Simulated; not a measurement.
# NbW (Fm-3m): further runs

One crystal, NbW, is run at these levels: PBEsol, PBEsol+D3(BJ), PBEsol+D3(BJ)-ATM, PBEsol+D4; tasks: relaxation of cell and atoms.

Program: an electronic-structure code. These are calculated values, not measurements. Logs are shortened: lines on timing, memory, paths and dates and some standing lists are left out, and cuts for length are marked.

## 1. Starting point

Symmetry: Fm-3m, No. 225, cubic system. Conventional cell: a = 5.359 Å, b = 5.359 Å, c = 5.359 Å, α = 90.00°, β = 90.00°, γ = 90.00°. Nb (site symmetry m-3m) has 6 W at 2.68 Å as nearest neighbours. W (site symmetry m-3m) is surrounded by 6 Nb at 2.68 Å.

The cell was built by a generator and needn't be a form met in nature.

## 2. Relaxation of cell and atoms, PBEsol

input.yaml reads:

```yaml
crystal:
  lattice:
    - [0.0, 2.67934, 2.67934]
    - [2.67934, 0.0, 2.67934]
    - [2.67934, 2.67934, 0.0]
  atoms:
    - { symbol: Nb, position: [0.0, 0.0, 0.0] }
    - { symbol: W, position: [0.5, 0.5, 0.5] }
hamiltonian:
  xc: pbesol
  pseudopotentials: { kind: paw }
kpoints:
  mp_grid: { grid: [9, 9, 9] }
scf:
  occupations: { method: fermi_dirac, width: 0.05 }
output:
  forces: true
  stress: true
  eigenvalues: true
relax:
  f_tol: 0.01
  max_steps: 40
  cell: { stress_tol: 0.05 }
```

Potentials or basis: built-in PAW.

The run is started by

```console
> dft run input.yaml --threads 2 --pin off --max-ram 5632MiB --backend cpu --events-out ev --progress --plain --runs-dir out
```

The log of the run:

```text
Warning: RAYON_NUM_THREADS=2 ignored (pool sized by the plan → 2); use --threads N
Engine: dft, aarch64-unknown-linux-gnu
Pseudopotentials: kind: paw
Pseudopotential: Nb, paw, valence charge 13, recommended cutoff 420 eV (normal), Nb.paw
Pseudopotential: W, paw, valence charge 14, recommended cutoff 420 eV (normal), W.paw
Functional definition: PBEsol
  exchange = pbesol_x
  correlation = pbesol_c
Crystal: 2 atoms, lattice volume = 38.469 Å³
Basis set: ecut = 420 eV, 749 PW (Γ), exchange–correlation on 54×54×54 points (8 copies of the dense FFT grid, shifted against one another)
Bands: 18, of which v1, the nominal top of the filled ones, is band 14 counted from 1 (13 counted from 0)
Symmetry: 48 space group operations
Space group: Fm-3m (ITA 225), of the structure as read, at distance tolerance 3.4e-5 Å
k-points: 35 of 729
Non-local potential: Nb, projectors of the file, l = 0: 3, l = 1: 2, l = 2: 2, l = 3: 1
Non-local potential: W, projectors of the file, l = 0: 3, l = 1: 2, l = 2: 2, l = 3: 1
PAW form: soft (Blöchl's): semilocal exchange-correlation on the pseudo side does not see the compensation charge
PAW frozen core: Nb, regenerated for the run's functional, and the local potential with it (the file was generated under x = pbe(κ = 0.804, μ = 0.2195149727645171), c = pbe(β = 0.06672455060314922))
PAW frozen core: W, regenerated for the run's functional, and the local potential with it (the file was generated under x = pbe(κ = 0.804, μ = 0.2195149727645171), c = pbe(β = 0.06672455060314922))
PAW one-centre angular grid: Nb, 590 points (default); XC on 64 Gauss nodes
PAW one-centre angular grid: W, 590 points (default); XC on 64 Gauss nodes
Initial density: superposition of atomic densities (neutral atoms: chi_scale 0, normalization atom), corrected by the library's trained network
Initial wavefunctions: pseudopotential atomic-orbital guess
Functional: x = pbesol(κ = 0.804, μ = 0.12345679012345678), c = pbesol(β = 0.046)
SCF iter   1: F=—  HF=-14749.545559 eV  |F-HF|=—  |Δ(HF+E_count)|=         —  Δρ=5.33e-3  dr2=1.05e-2  ethr=1.77e-3  ⟨swp⟩=5.2  Hψ=2856  notcnv=0
preconditioner: auto → Kerker (q_TF=auto, 2.572 Å⁻¹)  [metal: Δε(μ)=0.064 eV  Ē_g=4.609 eV  σ=0.050 eV  W_gap=0.30  n_scr=14 (ndim 8)  ℏωp=19.9 eV  f_vac=0.000  D(μ)=1.07/eV (n_scr^D=8)]
SCF iter   2: F=—  HF=-14749.544014 eV  |F-HF|=—  |Δ(HF+E_count)|=   1.55e-3  Δρ=2.97e-3  dr2=3.07e-3  ethr=3.88e-5  ⟨swp⟩=1.4  Hψ=961  notcnv=0
SCF iter   3: F=—  HF=-14749.543297 eV  |F-HF|=—  |Δ(HF+E_count)|=   7.17e-4  Δρ=3.05e-4  dr2=2.24e-5  ethr=1.14e-5  ⟨swp⟩=2.0  Hψ=809  notcnv=0
SCF iter   4: F=—  HF=-14749.543296 eV  |F-HF|=—  |Δ(HF+E_count)|=   7.64e-7  Δρ=4.55e-5  dr2=4.79e-7  ethr=8.28e-8  ⟨swp⟩=2.3  Hψ=948  notcnv=0
iter 5 did not close the SCF: its close was put off for the readings that it lacked (scf_convergence_deferred on its scf_iter line)
SCF iter   5: F=-14749.543296 eV  HF=-14749.543296 eV  |F-HF|=2.22e-10  |Δ(HF+E_count)|=   5.16e-8  Δρ=7.34e-6  dr2=1.16e-8  ethr=1.77e-9  ⟨swp⟩=2.2  Hψ=867  notcnv=0
SCF iter   6: F=-14749.543296 eV  HF=-14749.543296 eV  |F-HF|=1.96e-10  |Δ(HF+E_count)|=  4.95e-10  Δρ=1.34e-6  dr2=6.93e-10  ethr=4.29e-11  ⟨swp⟩=2.3  Hψ=1875  notcnv=0
[... 60 lines left out ...]
SCF iter   8: F=-14749.569178 eV  HF=-14749.569178 eV  |F-HF|=3.64e-12  |Δ(HF+E_count)|=  3.64e-12  Δρ=5.72e-10  dr2=1.49e-16  ethr=1.00e-12  ⟨swp⟩=2.2  Hψ=1668  notcnv=0
SCF 5 converged in 8 iterations: F = -14749.569178 eV  dr2 = 1.49e-16
relax step   5: F+E_penalty+E_count = -14749.56917780 eV  Δ(F+E_penalty+E_count) = +2.560e-4 eV  max|allowed force component| = 2.577e-29 eV/Å  Δτ_max = 0.0000 Å  P = +0.035 GPa  Ω = 37.133 Å³  stress off target by 3.53e-2 GPa  SCF on the basis re-selected at this cell (its energy is not comparable with the rows above)  (8 SCF iters)
basis re-selected at this cell: Δ(F+E_penalty+E_count) = +2.560e-4 eV, ΔP = +0.000 GPa vs the last step (what re-selecting the basis moved, of the pressure what is left beyond the Pulay correction that the steps carried, after the strain that the cell walked since its last selection, with what the two solves' SCF thresholds leave and, on support functions, any second-order correction that the steps lacked; it is no measure of the basis error at this ecutwfc). This SCF's stress stands 3.53e-2 GPa from its target on what of the cell is left free (relax.cell.stress_tol is 5.00e-2 GPa) and its largest allowed force component is 2.58e-29 eV/Å (relax.f_tol is 1.00e-2 eV/Å): within both
SCF converged after 8 iterations
Free energy (F): -14749.569178 eV
Harris-Foulkes:  -14749.569178 eV  (|F-HF|=3.64e-12)
Internal energy: -14749.561258 eV  (E = F + TS)
E sigma→0 (E₀):  -14749.565218 eV
Entropy (-TS):   -0.007920 eV (-3.960 meV/atom)
Fermi energy:    17.732849 eV
--- Per-component energies (eV) ---
  E_band       = -213.028225
  E_kinetic    = 844.650002
  E_local      = -1532.383806  (includes V_loc(G=0)·N_el)
  E_nonlocal   = 129.069990
  E_hartree    = 515.898398
  E_xc         = -438.050942
  E_vxc        = -449.117842  (∫ρ·V_xc dr)
  E_paw        = -11454.778527  (= ΣΔE_a)
  E_vpaw       = -237.043310  (= ΣTr[D̂ρ^β])
  E_aug_tail   = -0.000056  (compensation charges beyond the density's cutoff)
  E_ewald      = -2814.376818
  E_core_change = 0.410501  (= ΣΔE_core)
  E_smearing   = -0.007920  (= −TS)
  E_closure    = 0.000000  (closes the sum)
  Σ components = -14749.569178   (vs F -14749.569178, Δ=0.00e0)
--- Forces (eV/Å), atoms counted from 1 ---
  atom   1  Nb    -0.00000000    -0.00000000    -0.00000000
  atom   2  W      0.00000000    -0.00000000     0.00000000
  max |Σ_I F_I| component: 4.94e-29 eV/Å
--- Stress (GPa, compression-positive) ---
        0.035292       0.000000       0.000000
        0.000000       0.035292       0.000000
        0.000000       0.000000       0.035292
  P = ⅓ Tr σ = 0.0353 GPa (0.353 kbar)
--- Band table (eV; the first three rows and the last of 35) ---
  k-point 0: bands = ["-55.7556", "-36.6110", "-20.0627", "-20.0627", "-20.0627", "-12.6895", "-12.6895", "-12.6895", "10.6694", "14.1651", "14.1651", "14.5073", "14.5073", "14.5073", "22.9573", "22.9573", "22.9573", "25.1722"]
  k-point 1: bands = ["-55.7553", "-36.6109", "-20.0645", "-20.0616", "-20.0616", "-12.7136", "-12.7013", "-12.7013", "10.9663", "14.3654", "14.3654", "14.4977", "14.7015", "14.7015", "22.5511", "22.6740", "22.6740", "24.7458"]
  k-point 2: bands = ["-55.7544", "-36.6106", "-20.0692", "-20.0586", "-20.0586", "-12.7738", "-12.7310", "-12.7310", "11.8084", "14.5226", "14.9523", "14.9523", "15.2685", "15.2685", "21.5391", "21.8547", "21.8547", "22.8786"]
  k-point 34: bands = ["-55.7520", "-36.6039", "-20.1377", "-20.1328", "-20.0595", "-12.8137", "-12.7337", "-12.7180", "14.2392", "14.5700", "15.1088", "15.5657", "17.3052", "18.6345", "19.0364", "19.8038", "20.9235", "21.4560"]
--- Relaxed structure (4 steps of the walk, 3 accepted, 1 SCFs on fresh bases) ---
  F+E_penalty+E_count = -14749.56917780 eV   max|allowed force component| = 2.577e-29 eV/Å   (the final SCF, on the basis selected at the relaxed cell)
  cell:  # Å, volume = 37.1327 Å³
    - [-1.783380211513457e-34, 2.647943662733561, 2.647943662733561]
    - [2.647943662733561, -7.388289447698606e-34, 2.647943662733561]
    - [2.647943662733561, 2.647943662733561, -8.662132455922502e-34]
  atoms:
    - { symbol: Nb, position: [3.8646259360608123e-47, -3.7965268006236178e-47, -4.511567722714164e-47] }
    - { symbol: W, position: [0.5, 0.5, 0.5] }
```

Wall time 4.2 s (2 threads of Arm Neoverse V2, shared host); peak memory 0.33 GiB.

Results:

```
Free energy                            : -14749.5692 eV
Relaxed volume                         : 18.57 Å³/atom
Relaxed cell                           : a = 3.745 Å, b = 3.745 Å, c = 3.745 Å, α = 60.00°, β = 60.00°, γ = 60.00°
Space group after relaxing (to 0.05 Å) : Fm-3m (No. 225)
Energy gained by relaxing              : 12.9 meV/atom
Ionic steps                            : 4
Pressure after relaxing                : 0.0 GPa
Band gap on the k mesh                 : none (metal or under the smearing width)
```

Step by step:
```csv
step,energy change (eV),largest force (eV/Å),volume (Å³)
1,0.0000,0.0000,38.47
2,-0.0259,0.0000,37.26
3,-0.0261,0.0000,37.13
4,-0.0259,0.0000,37.13
```

Final structure:
```yaml
crystal:
  lattice:
    - [0.00000, 2.64794, 2.64794]
    - [2.64794, 0.00000, 2.64794]
    - [2.64794, 2.64794, 0.00000]
  atoms:
    - { symbol: Nb, position: [0.00000, 0.00000, 0.00000] }
    - { symbol: W, position: [0.50000, 0.50000, 0.50000] }
```

Levels at points of the mesh, in eV from the Fermi level:
| k point | band 12 | band 13 | band 14 | band 15 | band 16 | band 17 |
| --- | --- | --- | --- | --- | --- | --- |
| (0.00, 0.00, 0.00) | -3.23 | -3.23 | -3.23 | 5.22 | 5.22 | 5.22 |

Caveat: the plane-wave basis is chosen anew once the cell has moved, so the energies of steps on either side of that aren't comparable; the PAW data sets come from PBE, with cores solved anew for the run's functional, which leaves a small shift of forces and pressure.

## 3. Relaxation of cell and atoms, PBEsol+D3(BJ)

input.yaml, as its differences from that of step 2:

```diff
@@ -11,2 +11,3 @@
   pseudopotentials: { kind: paw }
+  dispersion: d3bj
 kpoints:
```

Potentials or basis: built-in PAW.

The run is started by

```console
> dft run input.yaml --threads 2 --pin off --max-ram 5632MiB --backend cpu --events-out ev --progress --plain --runs-dir out
```

The log of the run:

```text
Warning: RAYON_NUM_THREADS=2 ignored (pool sized by the plan → 2); use --threads N
Engine: dft, aarch64-unknown-linux-gnu
Pseudopotentials: kind: paw
Pseudopotential: Nb, paw, valence charge 13, recommended cutoff 420 eV (normal), Nb.paw
Pseudopotential: W, paw, valence charge 14, recommended cutoff 420 eV (normal), W.paw
Functional definition: PBEsol
  exchange = pbesol_x
  correlation = pbesol_c
Crystal: 2 atoms, lattice volume = 38.469 Å³
Basis set: ecut = 420 eV, 749 PW (Γ), exchange–correlation on 54×54×54 points (8 copies of the dense FFT grid, shifted against one another)
Bands: 18, of which v1, the nominal top of the filled ones, is band 14 counted from 1 (13 counted from 0)
Symmetry: 48 space group operations
Space group: Fm-3m (ITA 225), of the structure as read, at distance tolerance 3.4e-5 Å
[... 121 lines left out ...]
        0.003346       0.000000      -0.000000
        0.000000       0.003346      -0.000000
       -0.000000      -0.000000       0.003346
  P = ⅓ Tr σ = 0.0033 GPa (0.033 kbar)
--- Band table (eV; the first three rows and the last of 35) ---
  k-point 0: bands = ["-55.0288", "-35.8666", "-19.3596", "-19.3596", "-19.3596", "-11.9499", "-11.9499", "-11.9499", "11.2500", "14.7010", "14.7010", "15.0287", "15.0287", "15.0287", "23.8632", "23.8632", "23.8632", "25.8058"]
  k-point 1: bands = ["-55.0284", "-35.8666", "-19.3613", "-19.3582", "-19.3582", "-11.9776", "-11.9637", "-11.9637", "11.5579", "14.9123", "14.9123", "15.0200", "15.2303", "15.2303", "23.4317", "23.5627", "23.5627", "25.7465"]
  k-point 2: bands = ["-55.0273", "-35.8665", "-19.3657", "-19.3545", "-19.3545", "-12.0469", "-11.9986", "-11.9986", "12.4285", "15.0518", "15.5304", "15.5304", "15.8195", "15.8195", "22.3649", "22.6958", "22.6958", "23.8043"]
  k-point 34: bands = ["-55.0243", "-35.8587", "-19.4477", "-19.4421", "-19.3543", "-12.0939", "-11.9966", "-11.9785", "14.7628", "15.1835", "15.6947", "16.2079", "18.0214", "19.4058", "19.7527", "20.5460", "21.7342", "22.2899"]
--- Relaxed structure (5 steps of the walk, 4 accepted, 1 SCFs on fresh bases) ---
  F+E_penalty+E_count = -14750.95021759 eV   max|allowed force component| = 4.207e-29 eV/Å   (the final SCF, on the basis selected at the relaxed cell)
  cell:  # Å, volume = 35.9571 Å³
    - [-9.951898498321638e-34, 2.6197002653561037, 2.6197002653561037]
    - [2.6197002653561037, -7.913749692018525e-34, 2.6197002653561037]
    - [2.6197002653561037, 2.6197002653561037, 5.095372032895589e-34]
  atoms:
    - { symbol: Nb, position: [4.545617290432762e-47, -5.601153889709284e-47, -6.1118974054882465e-47] }
    - { symbol: W, position: [0.5000000000000001, 0.5000000000000001, 0.5000000000000001] }
```

It took 4.9 s on 2 threads of Arm Neoverse V2, shared host; peak memory 0.33 GiB.

What came out:

```yaml
Free_energy: -14750.9502 eV
Relaxed_volume: 17.98 Å³/atom
Relaxed_cell: a = 3.705 Å, b = 3.705 Å, c = 3.705 Å, α = 60.00°, β = 60.00°, γ = 60.00°
Space_group_after_relaxing_to_0.05_Å: Fm-3m (No. 225)
Energy_gained_by_relaxing: 48.4 meV/atom
Ionic_steps: 5
Pressure_after_relaxing: 0.0 GPa
Band_gap_on_the_k_mesh: none (metal or under the smearing width)
```

Step by step:
| step | energy change (eV) | largest force (eV/Å) | volume (Å³) |
| --- | --- | --- | --- |
| 1 | 0.0000 | 0.0000 | 38.47 |
| 2 | -0.0957 | 0.0000 | 36.26 |
| 3 | -0.0973 | 0.0000 | 35.92 |
| 4 | -0.0974 | 0.0000 | 35.96 |
| 5 | -0.0969 | 0.0000 | 35.96 |

Final structure:
```cif
data_structure
_symmetry_space_group_name_H-M 'P 1'
_symmetry_Int_Tables_number 1
_cell_length_a 3.7048
_cell_length_b 3.7048
_cell_length_c 3.7048
_cell_angle_alpha 60.000
_cell_angle_beta 60.000
_cell_angle_gamma 60.000
_cell_volume 35.96
loop_
_atom_site_label
_atom_site_type_symbol
_atom_site_fract_x
_atom_site_fract_y
_atom_site_fract_z
_atom_site_occupancy
Nb1 Nb 0.00000 0.00000 0.00000 1
W1 W 0.50000 0.50000 0.50000 1
```

Levels at points of the mesh, in eV from the Fermi level:
| k point | band 12 | band 13 | band 14 | band 15 | band 16 | band 17 |
| --- | --- | --- | --- | --- | --- | --- |
| (0.00, 0.00, 0.00) | -3.38 | -3.38 | -3.38 | 5.46 | 5.46 | 5.46 |

Caveat: the plane-wave basis is chosen anew once the cell has moved, so the energies of steps on either side of that aren't comparable; pairwise dispersion overbinds metals, which lowers pressure and volume; the PAW data sets come from PBE, with cores solved anew for the run's functional, which leaves a small shift of forces and pressure. The run has no spin-orbit coupling, so splittings on W are missing.

## 4. Relaxation of cell and atoms, PBEsol+D3(BJ)-ATM

input.yaml, as its differences from that of step 3:

```diff
@@ -11,3 +11,3 @@
   pseudopotentials: { kind: paw }
-  dispersion: d3bj
+  dispersion: d3bjatm
 kpoints:
```

Potentials or basis: built-in PAW.

The run is started by

```console
> dft run input.yaml --threads 2 --pin off --max-ram 5632MiB --backend cpu --events-out ev --progress --plain --runs-dir out
```

The log of the run:

```text
Warning: RAYON_NUM_THREADS=2 ignored (pool sized by the plan → 2); use --threads N
Engine: dft, aarch64-unknown-linux-gnu
Pseudopotentials: kind: paw
Pseudopotential: Nb, paw, valence charge 13, recommended cutoff 420 eV (normal), Nb.paw
Pseudopotential: W, paw, valence charge 14, recommended cutoff 420 eV (normal), W.paw
Functional definition: PBEsol
  exchange = pbesol_x
  correlation = pbesol_c
Crystal: 2 atoms, lattice volume = 38.469 Å³
Basis set: ecut = 420 eV, 749 PW (Γ), exchange–correlation on 54×54×54 points (8 copies of the dense FFT grid, shifted against one another)
Bands: 18, of which v1, the nominal top of the filled ones, is band 14 counted from 1 (13 counted from 0)
Symmetry: 48 space group operations
Space group: Fm-3m (ITA 225), of the structure as read, at distance tolerance 3.4e-5 Å
k-points: 35 of 729
Non-local potential: Nb, projectors of the file, l = 0: 3, l = 1: 2, l = 2: 2, l = 3: 1
Non-local potential: W, projectors of the file, l = 0: 3, l = 1: 2, l = 2: 2, l = 3: 1
PAW form: soft (Blöchl's): semilocal exchange-correlation on the pseudo side does not see the compensation charge
PAW frozen core: Nb, regenerated for the run's functional, and the local potential with it (the file was generated under x = pbe(κ = 0.804, μ = 0.2195149727645171), c = pbe(β = 0.06672455060314922))
PAW frozen core: W, regenerated for the run's functional, and the local potential with it (the file was generated under x = pbe(κ = 0.804, μ = 0.2195149727645171), c = pbe(β = 0.06672455060314922))
PAW one-centre angular grid: Nb, 590 points (default); XC on 64 Gauss nodes
PAW one-centre angular grid: W, 590 points (default); XC on 64 Gauss nodes
[... 102 lines left out ...]
  E_ewald      = -2838.859060
  E_disp       = -1.259214  (pairwise vdW)
  E_core_change = 0.410501  (= ΣΔE_core)
  E_smearing   = -0.007299  (= −TS)
  E_closure    = 0.000000  (closes the sum)
  Σ components = -14750.813410   (vs F -14750.813410, Δ=0.00e0)
--- Forces (eV/Å), atoms counted from 1 ---
  atom   1  Nb     0.00000000    -0.00000000     0.00000000
  atom   2  W     -0.00000000     0.00000000    -0.00000000
  max |Σ_I F_I| component: 1.29e-28 eV/Å
--- Stress (GPa, compression-positive) ---
        0.003184      -0.000000       0.000000
       -0.000000       0.003184      -0.000000
        0.000000      -0.000000       0.003184
  P = ⅓ Tr σ = 0.0032 GPa (0.032 kbar)
--- Band table (eV; the first three rows and the last of 35) ---
  k-point 0: bands = ["-55.1699", "-36.0109", "-19.4960", "-19.4960", "-19.4960", "-12.0934", "-12.0934", "-12.0934", "11.1366", "14.5970", "14.5970", "14.9275", "14.9275", "14.9275", "23.6870", "23.6870", "23.6870", "25.6829"]
  k-point 1: bands = ["-55.1695", "-36.0109", "-19.4977", "-19.4946", "-19.4946", "-12.1204", "-12.1069", "-12.1069", "11.4423", "14.8061", "14.8061", "14.9187", "15.1277", "15.1277", "23.2605", "23.3900", "23.3900", "25.5516"]
  k-point 2: bands = ["-55.1685", "-36.0108", "-19.5022", "-19.4911", "-19.4911", "-12.1878", "-12.1407", "-12.1407", "12.3074", "14.9491", "15.4181", "15.4181", "15.7125", "15.7125", "22.2044", "22.5324", "22.5324", "23.6241"]
  k-point 34: bands = ["-55.1656", "-36.0033", "-19.5814", "-19.5759", "-19.4911", "-12.2334", "-12.1397", "-12.1221", "14.6611", "15.0645", "15.5805", "16.0829", "17.8817", "19.2554", "19.6135", "20.4018", "21.5765", "22.1276"]
--- Relaxed structure (5 steps of the walk, 4 accepted, 1 SCFs on fresh bases) ---
  F+E_penalty+E_count = -14750.81340971 eV   max|allowed force component| = 8.677e-29 eV/Å   (the final SCF, on the basis selected at the relaxed cell)
  cell:  # Å, volume = 36.1802 Å³
    - [-4.092220663361342e-34, 2.6251078703174837, 2.6251078703174837]
    - [2.6251078703174837, 4.227566483487267e-33, 2.6251078703174837]
    - [2.6251078703174837, 2.6251078703174837, -4.58583482960603e-34]
  atoms:
    - { symbol: Nb, position: [1.135553083415226e-46, -1.1730076079056832e-46, -1.2240819594835794e-46] }
    - { symbol: W, position: [0.5000000000000001, 0.5000000000000001, 0.5000000000000001] }
```

Run time: 5.3 s. Hardware: 2 threads of Arm Neoverse V2, shared host; peak memory 0.33 GiB.

Results:

* Free energy: -14750.8134 eV
* Relaxed volume: 18.09 Å³/atom
* Relaxed cell: a = 3.712 Å, b = 3.712 Å, c = 3.712 Å, α = 60.00°, β = 60.00°, γ = 60.00°
* Space group after relaxing (to 0.05 Å): Fm-3m (No. 225)
* Energy gained by relaxing: 40.1 meV/atom
* Ionic steps: 5
* Pressure after relaxing: 0.0 GPa
* Band gap on the k mesh: none (metal or under the smearing width)

The path:
```tsv
step	energy change (eV)	largest force (eV/Å)	volume (Å³)
1	0.0000	0.0000	38.47
2	-0.0791	0.0000	36.48
3	-0.0806	0.0000	36.15
4	-0.0806	0.0000	36.18
5	-0.0802	0.0000	36.18
```

Final structure:
```yaml
crystal:
  lattice:
    - [0.00000, 2.62511, 2.62511]
    - [2.62511, 0.00000, 2.62511]
    - [2.62511, 2.62511, 0.00000]
  atoms:
    - { symbol: Nb, position: [0.00000, 0.00000, 0.00000] }
    - { symbol: W, position: [0.50000, 0.50000, 0.50000] }
```

Caveat: the plane-wave basis is chosen anew once the cell has moved, so the energies of steps on either side of that aren't comparable; pairwise dispersion overbinds metals, which lowers pressure and volume; the PAW data sets come from PBE, with cores solved anew for the run's functional, which leaves a small shift of forces and pressure. The run has no spin-orbit coupling, so splittings on W are missing.

[end of part 1 of 2]
